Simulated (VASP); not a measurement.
# LiF in VASP: further runs, part 3 of 3

VASP 6.6.1. The steps go on from the part before.

**4. Work function, PBE**

Contents of INCAR:

```
SYSTEM = LiF
PREC     = Accurate       ! precision mode
ENCUT    = 520            ! plane-wave cutoff, eV
EDIFF    = 1E-6           ! SCF threshold, eV
ISMEAR   = 0              ! smearing method
SIGMA    = 0.03           ! smearing width, eV
LREAL    = .False.        ! projectors in reciprocal space
LASPH    = .True.         ! aspherical terms in the spheres
NELM     = 80             ! most SCF steps
ALGO     = Normal         ! electronic algorithm
ISIF     = 2              ! what is computed and relaxed
LWAVE    = .False.        ! write WAVECAR
LCHARG   = .True.         ! write CHGCAR
LDIPOL   = .True.       
IDIPOL   = 3            
DIPOL    = 0.5 0.5 0.500
GGA      = PE             ! functional
LVHAR    = .True.       
LVACPOTAV= .True.       
KPAR     = 8
```

Contents of KPOINTS:

```
Automatic mesh
0
Gamma
  14 14 1
  0 0 0
```

Contents of POSCAR:

```
LiF                                     
1.0
    2.8666675000      0.0000000000      0.0000000000
    0.0000000000      2.8666675000      0.0000000000
    0.0000000000      0.0000000000     24.1352000000
  Li              F             
     6     6
Direct
     1.0000000000000000    0.0000000000000000    0.2914015122037627
     0.5000000000000000    0.5000000000000000    0.3733086047441293
     1.0000000000000000    1.0000000000000000    0.4580260910441164
     0.5000000000000000    0.5000000000000000    0.5419739089558836
     1.0000000000000000    1.0000000000000000    0.6266913952558709
     0.5000000000000000    0.5000000000000000    0.7085984877962375
     0.5000000000000000    0.5000000000000000    0.2886129847067593
     1.0000000000000000    0.0000000000000000    0.3738075726648440
     0.5000000000000000    0.5000000000000000    0.4578871951344471
     0.0000000000000000    0.0000000000000000    0.5421128048655527
     0.5000000000000000    0.5000000000000000    0.6261924273351559
     0.0000000000000000    0.0000000000000000    0.7113870152932408
```

Potentials or basis: VASP PAW PBE potentials, release 64 (Li_sv, F).

Launch:

```
cat potpaw_PBE.64/Li_sv/POTCAR potpaw_PBE.64/F/POTCAR > POTCAR
mpirun -np 8 vasp_std > vasp.out
```

OUTCAR:

```text
SYSTEM = LiF
   PREC = Accurate
   ENCUT = 520
   EDIFF = 1E-6
   ISMEAR = 0
   LREAL = .False.
   LASPH = .True.
   NELM = 80
   ISIF = 2
   GGA = PE

 ion  position               nearest neighbor table
   1  0.000  0.000  0.291-   8 1.99   7 2.03   7 2.03   7 2.03   7 2.03
   2  0.500  0.500  0.373-   8 2.03   8 2.03   8 2.03   8 2.03   9 2.04   7 2.04
   3  0.000  0.000  0.458-   9 2.03   9 2.03   9 2.03   9 2.03  10 2.03   8 2.03
   4  0.500  0.500  0.542-  10 2.03  10 2.03  10 2.03  10 2.03   9 2.03  11 2.03
   5  0.000  0.000  0.627-  11 2.03  11 2.03  11 2.03  11 2.03  10 2.04  12 2.04
   6  0.500  0.500  0.709-  11 1.99  12 2.03  12 2.03  12 2.03  12 2.03
   7  0.500  0.500  0.289-   1 2.03   1 2.03   1 2.03   1 2.03   2 2.04
   8  0.000  0.000  0.374-   1 1.99   2 2.03   2 2.03   2 2.03   2 2.03   3 2.03
   9  0.500  0.500  0.458-   3 2.03   3 2.03   3 2.03   3 2.03   4 2.03   2 2.04
  10  0.000  0.000  0.542-   4 2.03   4 2.03   4 2.03   4 2.03   3 2.03   5 2.04
  11  0.500  0.500  0.626-   6 1.99   5 2.03   5 2.03   5 2.03   5 2.03   4 2.03
  12  0.000  0.000  0.711-   6 2.03   6 2.03   6 2.03   6 2.03   5 2.04

  LATTYP: Found a simple tetragonal cell.
 ALAT       =     2.8666675000
 C/A-ratio  =     8.4192533665

  Lattice vectors:

 A1 = (   2.8666675000,   0.0000000000,   0.0000000000)
 A2 = (   0.0000000000,   2.8666675000,   0.0000000000)
 A3 = (   0.0000000000,   0.0000000000,  24.1352000000)

Analysis of symmetry for initial positions (statically):
=====================================================================
 Subroutine PRICEL returns:
 Original cell was already a primitive cell.

 Routine SETGRP: Setting up the symmetry group for a
 simple tetragonal supercell.

 Subroutine GETGRP returns: Found 16 space group operations
 (whereof  8 operations were pure point group operations)
 out of a pool of 16 trial point group operations.

The static configuration has the point symmetry C_4v.
 The point group associated with its full space group is D_4h.

Analysis of symmetry for dynamics (positions and initial velocities):
=====================================================================
 Subroutine PRICEL returns:
 Original cell was already a primitive cell.

 Routine SETGRP: Setting up the symmetry group for a
 simple tetragonal supercell.

 Subroutine GETGRP returns: Found 16 space group operations
 (whereof  8 operations were pure point group operations)
 out of a pool of 16 trial point group operations.

The dynamic configuration has the point symmetry C_4v.
 The point group associated with its full space group is D_4h.

 Subroutine INISYM returns: Found 16 space group operations
 (whereof  8 operations are pure point group operations),
 and found     1 'primitive' translations

----------------------------------------------------------------------------------------

                                     Primitive cell

  volume of cell :     198.3378

  direct lattice vectors                    reciprocal lattice vectors
     2.866667500  0.000000000  0.000000000     0.348837108  0.000000000  0.000000000
     0.000000000  2.866667500  0.000000000     0.000000000  0.348837108  0.000000000
     0.000000000  0.000000000 24.135200000     0.000000000  0.000000000  0.041433259

  length of vectors
     2.866667500  2.866667500 24.135200000     0.348837108  0.348837108  0.041433259

[... 93 lines left out ...]
   ICHARG =      2    charge: 1-file 2-atom 10-const
   ISPIN  =      1    spin polarized calculation?
   LNONCOLLINEAR =      F non collinear calculations
   LSORBIT =      F    spin-orbit coupling
   LASPH  =      T    aspherical Exc in radial PAW
   ENCUT  =  520.0 eV  38.22 Ry    6.18 a.u.   5.33  5.33 44.88*2*pi/ulx,y,z
   NELM   =     80;   NELMIN=  2; NELMDL= -5     # of ELM steps
   EDIFF  = 0.1E-05   stopping-criterion for ELM
   LREAL  =      F    real-space projection
   EDIFFG = 0.1E-04   stopping-criterion for IOM
   NSW    =      0    number of steps for IOM
   IBRION =     -1    ionic relax: 0-MD 1-quasi-New 2-CG
   NFREE  =      0    steps in history (QN), initial steepest desc. (CG)
   ISIF   =      2    stress and relaxation
   ISYM   =      2    0-nonsym 1-usesym 2-fastsym
   POTIM  = 0.5000    time-step for ionic-motion
   TEBEG  =    0.0;   TEEND  =   0.0 temperature during run
   PSTRESS=    0.0 pullay stress
   NELECT =      60.0000    total number of electrons
   NUPDOWN=      -1.0000    fix difference up-down
   EMIN   =  10.00;   EMAX   =-10.00  energy-range for DOS
   EFERMI =   0.00;   METHOD = LEGACY
   ISMEAR =     0;   SIGMA  =   0.03  broadening in eV -4-tet -1-fermi 0-gaus
   EFERMI_NEDOS =   21; number of points for ismear=-14 and -15
   IALGO  =     38    algorithm
   IMIX   =      4    mixing-type and parameters
     AMIX     =   0.40;   BMIX     =  1.00
     AMIX_MAG =   1.60;   BMIX_MAG =  1.00
  volume/ion in A,a.u.               =      16.53       111.54
  Fermi-wavevector in a.u.,A,eV,Ry     =   1.098981  2.076772 16.432553  1.207759
  Thomas-Fermi vector in A             =   2.235367
   LORBIT       =      0    0 simple, 1 ext, 2 COOP (PROOUT), +10 PAW based schemes
   GGA     = PE    functional components
   LHFCALC =     F    Hartree Fock is set to
   AEXX    =    0.0000 exact exchange contribution
   IVDW    =     0    specifies the selected vdW correction
   LEPSILON=     F    determine dielectric tensor
   LRPA    =     F    only Hartree local field effects (RPA)
 non-spin polarized calculation
 Gauss-broadening in eV      SIGMA  =   0.03
  energy-cutoff  :      520.00
  volume of cell :      198.34
 maximum number of plane-waves:      5393
 NGX is ok and might be reduce to    24
   NGX = 11   NGY = 11   NGZ = 89

 dipolmoment           0.000000      0.000000     -0.000000 electrons x Angstroem

 number of electron      59.9999945 magnetization

 dipolmoment           0.000000      0.000000      0.000000 electrons x Angstroem

 Free energy of the ion-electron system (eV)
  ---------------------------------------------------
  ext. energy  EPLUGINS =         0.00000000
  ---------------------------------------------------
  free energy    TOTEN  =       -57.54457766 eV

  energy without entropy =      -57.54457766  energy(sigma->0) =      -57.54457766

 E-fermi :  -4.0566     XC(G=0):  -5.4636

 val. band max:       -4.3064665742   @ k =   0.5000   0.0000   0.0000
 cond. band min:       2.5378131224   @ k =   0.0000   0.0000   0.0000
 fundamental gap:      6.8442796966
 Fermi energy:        -4.0566156023

 k-point     1 :       0.0000    0.0000    0.0000
  band No.  band energies     occupation
      1     -45.5304      2.00000
      2     -45.5303      2.00000
      3     -45.4337      2.00000
      4     -45.4205      2.00000
      5     -45.4004      2.00000
      6     -45.3798      2.00000
[... 949 lines left out ...]
     36       7.5913      0.00000
     37       7.8898      0.00000

 [... further k-points ...]

------------------------ aborting loop because EDIFF is reached ----------------------------------------

  FORCE on cell =-STRESS in cart. coord.  units (eV):
  Direction    XX          YY          ZZ          XY          YZ          ZX
  --------------------------------------------------------------------------------------
  -------------------------------------------------------------------------------------
  Total       -1.3516764     -1.3516764     -0.1092768      0.0000000      0.0000000      0.0000000
  in kB      -10.9188719    -10.9188719     -0.8827405      0.0000000      0.0000000      0.0000000
  external PRESSURE =      -7.5734948 kB  Pullay stress =       0.0000000 kB

 VOLUME and BASIS-vectors are now :
 -----------------------------------------------------------------------------
  energy-cutoff  :      520.00
  volume of cell :      198.34
      direct lattice vectors                 reciprocal lattice vectors
     2.866667500  0.000000000  0.000000000     0.348837108  0.000000000  0.000000000
     0.000000000  2.866667500  0.000000000     0.000000000  0.348837108  0.000000000
     0.000000000  0.000000000 24.135200000     0.000000000  0.000000000  0.041433259

 POSITION                                       TOTAL-FORCE (eV/Angst)
 -----------------------------------------------------------------------------------
      0.00000      0.00000      7.03303        -0.000000      0.000000     -0.009295
      1.43333      1.43333      9.00988         0.000000      0.000000     -0.001771
      0.00000      0.00000     11.05455        -0.000000     -0.000000     -0.008417
      1.43333      1.43333     13.08065        -0.000000      0.000000      0.008417
      0.00000      0.00000     15.12532        -0.000000     -0.000000      0.001771
      1.43333      1.43333     17.10217         0.000000      0.000000      0.009295
      1.43333      1.43333      6.96573        -0.000000      0.000000     -0.007156
      0.00000      0.00000      9.02192        -0.000000      0.000000     -0.002541
      1.43333      1.43333     11.05120        -0.000000     -0.000000     -0.001295
      0.00000      0.00000     13.08400         0.000000      0.000000      0.001295
      1.43333      1.43333     15.11328         0.000000      0.000000      0.002541
      0.00000      0.00000     17.16947        -0.000000     -0.000000      0.007156
 -----------------------------------------------------------------------------------
    total drift:                                0.000000     -0.000000      0.000000

  FREE ENERGIE OF THE ION-ELECTRON SYSTEM (eV)
  ---------------------------------------------------
  free  energy   TOTEN  =       -57.5445776605 eV

  energy  without entropy=      -57.5445776605  energy(sigma->0) =      -57.54457766

 vacuum level on the upper side and lower side of the slab         3.354         3.354
```

Run time: 77 s. Hardware: 8 MPI ranks of Intel Xeon Platinum 8488C (Sapphire Rapids), shared host; peak memory 0.43 GiB.

Results:

| Item | Value |
| --- | --- |
| Free energy | -57.5446 eV |
| Largest force | 0.009 eV/Å |
| Band gap on the k mesh | 6.84 eV, indirect (least direct gap 6.96 eV) |
| Ionisation potential of the upper face | 7.66 eV |

Forces on the atoms (eV/Å):
```
Li   0.000  0.000 -0.009
Li   0.000  0.000 -0.002
Li   0.000  0.000 -0.008
Li   0.000  0.000  0.008
Li   0.000  0.000  0.002
Li   0.000  0.000  0.009
F    0.000  0.000 -0.007
F    0.000  0.000 -0.003
F    0.000  0.000 -0.001
F    0.000  0.000  0.001
F    0.000  0.000  0.003
F    0.000  0.000  0.007
```

Caveat: the cutoff is under 1.25 times the usual one of these potentials, so pressure, stress and relaxed cells hold a basis-set (Pulay) error.

**5. Work function, PBE**

INCAR, as its differences from that of step 4:

```diff
@@ -19,2 +19,2 @@
 LVACPOTAV= .True.       
-KPAR     = 8
+KPAR     = 2
```

Contents of KPOINTS:

```
Automatic mesh
0
Gamma
  3 3 1
  0 0 0
```

POSCAR is that of step 4.

Potentials or basis: VASP PAW PBE potentials, release 64 (Li_sv, F).

Launch:

```
cat potpaw_PBE.64/Li_sv/POTCAR potpaw_PBE.64/F/POTCAR > POTCAR
mpirun -np 8 vasp_std > vasp.out
```

OUTCAR:

```text
SYSTEM = LiF
   PREC = Accurate
   ENCUT = 520
   EDIFF = 1E-6
   ISMEAR = 0
   LREAL = .False.
   LASPH = .True.
   NELM = 80
   ISIF = 2
   GGA = PE

 ion  position               nearest neighbor table
   1  0.000  0.000  0.291-   8 1.99   7 2.03   7 2.03   7 2.03   7 2.03
   2  0.500  0.500  0.373-   8 2.03   8 2.03   8 2.03   8 2.03   9 2.04   7 2.04
   3  0.000  0.000  0.458-   9 2.03   9 2.03   9 2.03   9 2.03  10 2.03   8 2.03
   4  0.500  0.500  0.542-  10 2.03  10 2.03  10 2.03  10 2.03   9 2.03  11 2.03
   5  0.000  0.000  0.627-  11 2.03  11 2.03  11 2.03  11 2.03  10 2.04  12 2.04
   6  0.500  0.500  0.709-  11 1.99  12 2.03  12 2.03  12 2.03  12 2.03
[... 345 lines left out ...]
  energy-cutoff  :      520.00
  volume of cell :      198.34
      direct lattice vectors                 reciprocal lattice vectors
     2.866667500  0.000000000  0.000000000     0.348837108  0.000000000  0.000000000
     0.000000000  2.866667500  0.000000000     0.000000000  0.348837108  0.000000000
     0.000000000  0.000000000 24.135200000     0.000000000  0.000000000  0.041433259

 POSITION                                       TOTAL-FORCE (eV/Angst)
 -----------------------------------------------------------------------------------
      0.00000      0.00000      7.03303         0.000000     -0.000000     -0.009291
      1.43333      1.43333      9.00988         0.000000     -0.000000     -0.001931
      0.00000      0.00000     11.05455         0.000000     -0.000000     -0.008536
      1.43333      1.43333     13.08065         0.000000     -0.000000      0.008536
      0.00000      0.00000     15.12532         0.000000      0.000000      0.001931
      1.43333      1.43333     17.10217         0.000000     -0.000000      0.009291
      1.43333      1.43333      6.96573        -0.000000      0.000000     -0.002957
      0.00000      0.00000      9.02192        -0.000000     -0.000000     -0.002412
      1.43333      1.43333     11.05120        -0.000000     -0.000000     -0.001313
      0.00000      0.00000     13.08400         0.000000      0.000000      0.001313
      1.43333      1.43333     15.11328         0.000000     -0.000000      0.002412
      0.00000      0.00000     17.16947         0.000000     -0.000000      0.002957
 -----------------------------------------------------------------------------------
    total drift:                                0.000000     -0.000000      0.000000

  FREE ENERGIE OF THE ION-ELECTRON SYSTEM (eV)
  ---------------------------------------------------
  free  energy   TOTEN  =       -57.5029151808 eV

  energy  without entropy=      -57.5029151808  energy(sigma->0) =      -57.50291518

 vacuum level on the upper side and lower side of the slab         3.353         3.353
```

OSZICAR:

```text
N       E                     dE             d eps       ncg     rms          rms(c)
DAV:   1     0.628929405125E+03    0.62893E+03   -0.29934E+04   256   0.153E+03
DAV:   2     0.100765481390E+02   -0.61885E+03   -0.59928E+03   280   0.438E+02
DAV:   3    -0.507386616692E+02   -0.60815E+02   -0.60517E+02   328   0.129E+02
[... 15 lines left out ...]
DAV:  19    -0.575028857838E+02   -0.52869E-04   -0.52877E-06   264   0.139E-02    0.189E-03
DAV:  20    -0.575029065824E+02   -0.20799E-04   -0.13414E-06   208   0.770E-03    0.128E-03
DAV:  21    -0.575029136141E+02   -0.70317E-05   -0.31780E-07   184   0.314E-03    0.621E-04
DAV:  22    -0.575029146373E+02   -0.10232E-05   -0.13791E-07   184   0.248E-03    0.313E-04
DAV:  23    -0.575029151808E+02   -0.54352E-06   -0.34279E-08   176   0.138E-03
   1 F= -.57502915E+02 E0= -.57502915E+02  d E =-.182976E-30
```

stdout:

```text
POSCAR found type information on POSCAR LiF
 POSCAR found :  2 types and      12 ions
 scaLAPACK will be used
 -----------------------------------------------------------------------------
|                                                                             |
[... 34 lines left out ...]
|     field-free region was found. Please increase the size of  your cell     |
|     in the dimension of the dipole correction to obtain accurate            |
|     workfunction values.                                                    |
|                                                                             |
 -----------------------------------------------------------------------------
```

Run time: 18 s. Hardware: 8 MPI ranks of Intel Xeon Platinum 8488C (Sapphire Rapids), shared host; peak memory 0.18 GiB.

Results:

- Free energy: -57.5029 eV
- Largest force: 0.009 eV/Å
- Band gap on the k mesh: 6.87 eV, indirect (least direct gap 6.95 eV)
- Ionisation potential of the upper face: 7.68 eV

Forces on the atoms (eV/Å):
```
Li   0.000  0.000 -0.009
Li   0.000  0.000 -0.002
Li   0.000  0.000 -0.009
Li   0.000  0.000  0.009
Li   0.000  0.000  0.002
Li   0.000  0.000  0.009
F    0.000  0.000 -0.003
F    0.000  0.000 -0.002
F    0.000  0.000 -0.001
F    0.000  0.000  0.001
F    0.000  0.000  0.002
F    0.000  0.000  0.003
```

Caveat: the k mesh is coarse (spacing up to 0.73 Å⁻¹), so the values aren't converged; the cutoff is under 1.25 times the usual one of these potentials, so pressure, stress and relaxed cells hold a basis-set (Pulay) error.

**6. Overview**

| level | k mesh | grid for exact exchange (PRECFOCK) | screening parameter | mesh quality | gap on the mesh (eV) | largest force (eV/Å) |
| --- | --- | --- | --- | --- | --- | --- |
| PBE | 9 × 9 × 1 | - | - | not flagged | 6.84 | 0.01 |
| HSE06 | 7 × 7 × 1 | Fast | 0.2 1/A | not flagged | 8.47 | 0.10 |
| PBE | 14 × 14 × 1 | - | - | not flagged | 6.84 | 0.01 |
| PBE | 3 × 3 × 1 | - | - | coarse | 6.87 | 0.01 |

Alike in all rows: task work function; potentials or basis VASP PAW PBE potentials, release 64 (Li_sv, F); no spin polarisation; cell as given; cutoff (eV) 520; smearing gaussian 0.03 eV.

Caveats: some runs use coarse meshes; the cutoff is under 1.25 times the usual one of these potentials, so pressure, stress and relaxed cells hold a basis-set (Pulay) error; the PAW data sets were made with another functional, which shifts forces and pressure a little (some runs).

Total energies depend on the potentials used, so only differences within one code and one set of settings carry meaning.
